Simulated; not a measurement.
Computed with DFT PBE, scalar-relativistic, plane waves, PAW. Cutoff 420 eV, Γ-centred meshes of about 0.25 Å⁻¹ or finer for metals and 0.3 Å⁻¹ for insulators (2π included), Gaussian smearing. No spin polarisation.

These are static total energies at zero pressure.

Compare these two cells of Ta₂Al₅, each relaxed at this level.

A.

```cif
data_structure
_symmetry_space_group_name_H-M 'P4/mbm'
_symmetry_Int_Tables_number 127
_cell_length_a 9.3421
_cell_length_b 9.3421
_cell_length_c 2.8366
_cell_angle_alpha 90.000
_cell_angle_beta 90.000
_cell_angle_gamma 90.000
_cell_volume 247.56
loop_
_atom_site_label
_atom_site_type_symbol
_atom_site_symmetry_multiplicity
_atom_site_Wyckoff_symbol
_atom_site_fract_x
_atom_site_fract_y
_atom_site_fract_z
_atom_site_occupancy
Ta1 Ta 4 h 0.68082 0.81918 0.50000 1
Al1 Al 2 d 0.50000 0.00000 0.00000 1
Al2 Al 8 i 0.94044 0.79200 0.00000 1
```

B.

```cif
data_structure
_symmetry_space_group_name_H-M 'C2/m'
_symmetry_Int_Tables_number 12
_cell_length_a 9.5034
_cell_length_b 3.8370
_cell_length_c 6.2819
_cell_angle_alpha 90.000
_cell_angle_beta 96.368
_cell_angle_gamma 90.000
_cell_volume 227.65
loop_
_atom_site_label
_atom_site_type_symbol
_atom_site_symmetry_multiplicity
_atom_site_Wyckoff_symbol
_atom_site_fract_x
_atom_site_fract_y
_atom_site_fract_z
_atom_site_occupancy
Ta1 Ta 4 i 0.93475 0.50000 0.28121 1
Al1 Al 4 i 0.85439 0.00000 0.57522 1
Al2 Al 4 i 0.71842 0.00000 0.14467 1
Al3 Al 2 a 0.00000 0.00000 0.00000 1
```

Question: Which form is favoured at zero pressure, and by what margin per atom?

Answer: B is lower, by 29 meV/atom. A has space group P4/mbm (No. 127), 17.7 Å³/atom and no gap on its mesh; B has Ta and Al ordered on fcc sites, space group C2/m (No. 12), 16.3 Å³/atom and no gap. Counting all near atoms (those within 1.25 times the shortest distance at each site), A has Ta 12, Al 10 and B has Ta 12, Al 12. The denser one is the lower, and pressure would at first widen the difference. Both come from trial cells of a structure search.

For metals, differences of a few meV/atom aren't resolved. Spin–orbit coupling, which can matter for Ta, is left out. With atoms moved at random, B came back. A had no clear such test and can be a saddle point.

Wall times, where recorded: PBE cell relaxation (2 runs, 7 to 14 atoms), 2.4 to 2.5 min each on one thread; PBE phonon run, 13 min on 3 threads. They ran on Intel Xeon Platinum 8259CL (Skylake/Cascade Lake). Launch command of the longest: `dft run input.yaml --threads 3 --pin off --max-ram 7680MiB --backend cpu --events-out ev --progress --plain --runs-dir out`. Each time covers all that its run computed. The hosts were shared, so the times are rough. The program was a development build.
